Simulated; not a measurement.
All numbers below come from an electronic-structure code, DFT PBE, scalar-relativistic, plane waves, PAW. Settings: cutoff 420 eV, Γ-centred meshes spaced at most about 0.3 Å⁻¹, and about 0.25 Å⁻¹ or finer for metals (2π included), Gaussian smearing. Spin is collinear in cells that carry moments; the others ran without spin or lost their moments.

Each guess is relaxed in cell and atoms at zero pressure, on a coarse mesh first where it starts far from rest and then on a converged one. The steps can't lower the symmetry of the start, but it can rise. Energies are static (0 K, no zero-point motion).

Two unrelaxed guesses for TiHg₃Sb₂:

A.

```yaml
crystal:
  lattice:
    - [4.39033, 0.00000, 0.00000]
    - [-2.19516, 3.80214, 0.00000]
    - [0.00000, 0.00000, 10.53805]
  atoms:
    - { symbol: Ti, position: [0.00000, 0.00000, 0.98580] }
    - { symbol: Hg, position: [0.00000, 0.00000, 0.54500] }
    - { symbol: Hg, position: [0.00000, 0.00000, 0.74927] }
    - { symbol: Hg, position: [0.00000, 0.00000, 0.23801] }
    - { symbol: Sb, position: [0.33333, 0.66667, 0.40146] }
    - { symbol: Sb, position: [0.66667, 0.33333, 0.40146] }
```

B.

```yaml
crystal:
  lattice:
    - [4.02368, 0.00000, 0.00000]
    - [0.00000, 4.02368, 0.00000]
    - [0.00000, 0.00000, 8.54222]
  atoms:
    - { symbol: Ti, position: [0.00000, 0.00000, 0.62515] }
    - { symbol: Hg, position: [0.50000, 0.00000, 0.99856] }
    - { symbol: Hg, position: [0.00000, 0.50000, 0.99856] }
    - { symbol: Hg, position: [0.50000, 0.50000, 0.37889] }
    - { symbol: Sb, position: [0.50000, 0.50000, 0.72860] }
    - { symbol: Sb, position: [0.00000, 0.00000, 0.27024] }
```

Question: Where do they end, and which end is lower?

Answer: B ends lower, by 0.72 eV/atom. A: P6mm at 29.3 Å³/atom → P6mm at 45.9 Å³/atom; B: P4mm at 23.0 Å³/atom → P4mm at 27.3 Å³/atom. Counting Sb atoms around Hg and Ti (those within 1.25 times the shortest such distance or 1.15 times the sum of covalent radii, 1.27 where that leaves under three; the shortest distance is added where it exceeds 1.18 times the sum of covalent radii; a slash parts the counts of unlike sites), the end of A has Ti 6 from 5.6 Å, Hg 6 from 3.5 Å/6 from 3.6 Å/6 from 5.8 Å and the end of B has Ti 5, Hg 4 from 3.7 Å/5. The end of A holds Sb–Sb nets (shortest 2.90 Å); in the end of B the shortest Sb–Sb distance is 4.03 Å. End of A. Conventional cell: a = 5.028 Å, c = 12.574 Å. Ti has 2 Hg at 2.75–2.78 Å; Hg on its first site has 1 Hg at 2.90 Å and 6 Sb at 3.60 Å; Sb is surrounded by 3 Sb at 2.90 Å and 6 Hg at 3.53–3.60 Å; 2 more sites not described. End of B. Conventional cell: a = 4.028 Å, c = 10.101 Å. Ti is surrounded by 1 Sb at 2.79 Å, 4 Sb at 2.97 Å, 4 Hg at 3.52 Å and 4 Ti at 4.03 Å; Hg on a site of symmetry 2mm is surrounded by 4 Hg at 2.85 Å; Sb on its first site has 1 Hg at 2.90 Å and 4 Ti at 2.97 Å; 2 more sites not described.

Ends held by symmetry can be saddle points. Neither end is the lowest form computed: that has space group P-4m2 (No. 115) and lies 7 meV/atom below the better end. Even the lowest of the cells shown lies +0.06 eV/atom against the elements. Weakly bound directions are ill-defined at this level, which has no dispersion term (P4mm), and this can change margins and order among such cells. Spin–orbit coupling, which can matter for Hg and Sb, is left out. Another magnetic order may lie lower. Some types were kept out of the candidates beforehand, so the set may lack a known form.
